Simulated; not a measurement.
# ZrGe, relaxed

Wanted: the geometry at rest of ZrGe (a borrowed structure type, volume estimated), relaxing cell and atoms, and its electronic structure there.

Program: an electronic-structure code. Level of theory: DFT, r2SCAN, no spin polarisation, plane waves, PAW. These are calculated values, not measurements.

Symmetry: Fm-3m, No. 225, cubic system. Conventional cell: a = 5.253 Å, b = 5.253 Å, c = 5.253 Å, α = 90.00°, β = 90.00°, γ = 90.00°. Ge (site symmetry m-3m) is surrounded by 6 Zr at 2.63 Å. Zr (site symmetry m-3m) has 6 Ge at 2.63 Å as nearest neighbours.

Structure file:

```
Ge Zr
1.0
     0.00000    2.62641    2.62641
     2.62641    0.00000    2.62641
     2.62641    2.62641    0.00000
Ge Zr
1 1
Cartesian
  0.0000 0.0000 0.0000
  2.6264 2.6264 2.6264
```

The first density is read from a saved solution for the starting cell.

The structure above is the start of the run; the results belong to its end.

| quantity | value |
| --- | --- |
| moves | 3 |
| energy gained | 118.5 meV/atom |
| largest move | 0.00 Å |
| space group (0.01 Å), before / after | Fm-3m / Fm-3m |
| cell | a = 3.868 Å, b = 3.868 Å, c = 3.868 Å, α = 60.00°, β = 60.00°, γ = 60.00° |
| volume | 20.47 Å³/atom (+13.0 %) |
| pressure at the end | 0.03 GPa |
| formation energy (elements from separate runs) | -0.86 eV/atom |
| character | metal |
| density of states, mean within 0.25 eV of the Fermi level | 0.32 per eV per cell |
| Bader charges | Ge -1.55, Zr +1.55 e |

What this shows: The volume grew by 13.0 %, and the atoms end where they began within the cell; the energy fell by 118.5 meV per atom. With 48 symmetry operations imposed, the end may be a saddle point towards distortions that break them. It is a metal; within 0.25 eV of the Fermi level the density of states averages 0.32 per eV per cell, mostly Zr d (58 %) and Ge p (38 %). Against the elements' reference phases (Ge diamond, Zr hcp; separate runs with the same functional) the formation energy is -0.86 eV per atom, a bound cell by that test. By Bader's partition Zr gives up most (+1.55 e) and Ge takes most (-1.55 e).

Q: Write an input and a launch command for the first run that leads to these results.

A: The one that was run. It is one of several that fit.

input.yaml

```yaml
crystal:
  lattice:
    - [0.0, 2.626407, 2.626407]
    - [2.626407, 0.0, 2.626407]
    - [2.626407, 2.626407, 0.0]
  atoms:
    - { symbol: Ge, position: [0.0, 0.0, 0.0] }
    - { symbol: Zr, position: [0.5, 0.5, 0.5] }
  symmetry: { tolerance: 0.0003 }
kpoints:
  mp_grid: { grid: [11, 11, 11], shift: [0, 0, 0] }
magnetization:
  spin_polarized: false
scf:
  occupations: { method: fermi_dirac }
  lower_state_search: "off"
hamiltonian:
  pseudopotentials: { kind: paw }
  xc: r2scan
basis:
  ecutwfc: 500
  fft_grid_basis: typed
relax:
  max_steps: 40
  cell: { p_target: 0.0 }
output:
  forces: true
  stress: true
  eigenvalues: true
  bader: true
  populations: true
  elf: true
  write_potential: true
  volumetric_format: npy
  dos:
    e_range: [-12, 8]
    de: 0.05
    projected: { site_lists: { Ge: [Ge], Zr: [Zr] } }
  write_density: true
checkpoint:
  read: saved_state
```

Run with:

```
> dft run input.yaml --threads 2 --pin off --max-ram 3584MiB --backend cpu --events-out ev --progress --plain --runs-dir out
```

Time and hardware: the run behind this (2 atoms in its input) took 20 s (wall time) on 2 threads of Arm Neoverse V1. The host was shared, so the time is rough. The program was a development build.
